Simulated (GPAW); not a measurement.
Au:

```
Au
1.0
     2.74841    0.00000    0.00000
     0.00000    2.74841    0.00000
     0.00000    0.00000    2.74841
Au
1
Direct
  0.50000 0.50000 0.50000
```

The cell was built by a generator and needn't be a form met in nature.

| Quantity | Value |
| --- | --- |
| Program | GPAW 26.7.0 |
| Task | relaxation of cell and atoms |
| Functional | PBEsol |
| Dispersion | D3(BJ) |
| Potentials or basis | PAW data sets generated in the run's folder for this functional |
| Cutoff | 600 eV |
| Basis | pw |
| k mesh | 10 × 10 × 10 |
| Occupations | fermi-dirac, width 0.05 eV |
| Spin | no spin polarisation |

At the start: pressure -8.4 GPa; volume 20.76 Å³/atom.

Where does the relaxation end?

Over 4 steps the energy falls by 42.3 meV/atom and the volume is 19.27 Å³/atom (-7.2 %); space group Pm-3m (No. 221, to 0.05 Å).

Step by step:
| step | energy change (eV) | largest force (eV/Å) | pressure (GPa) | volume (Å³) |
| --- | --- | --- | --- | --- |
| 1 | 0.0000 | 0.0000 | -8.45 | 20.76 |
| 2 | -0.0359 | 0.0000 | -3.61 | 19.81 |
| 3 | -0.0421 | 0.0000 | 0.62 | 19.18 |
| 4 | -0.0423 | 0.0000 | -0.05 | 19.27 |

Final structure:
```
Au
1.0
     2.68087    0.00000    0.00000
     0.00000    2.68087    0.00000
     0.00000    0.00000    2.68087
Au
1
Direct
  0.50000 0.50000 0.50000
```

Caveat: with this Au data set, volumes or pressures lay over 1.5 % or 2 GPa off other programs in two to four cells of ten; the real-space grid changes only in steps as the cell moves; pairwise dispersion overbinds metals, which lowers pressure and volume.

The PBEsol+D3(BJ) cell relaxation behind this needed 30 s of wall time on one thread of Arm Neoverse V1. The host was shared, so the time is rough.
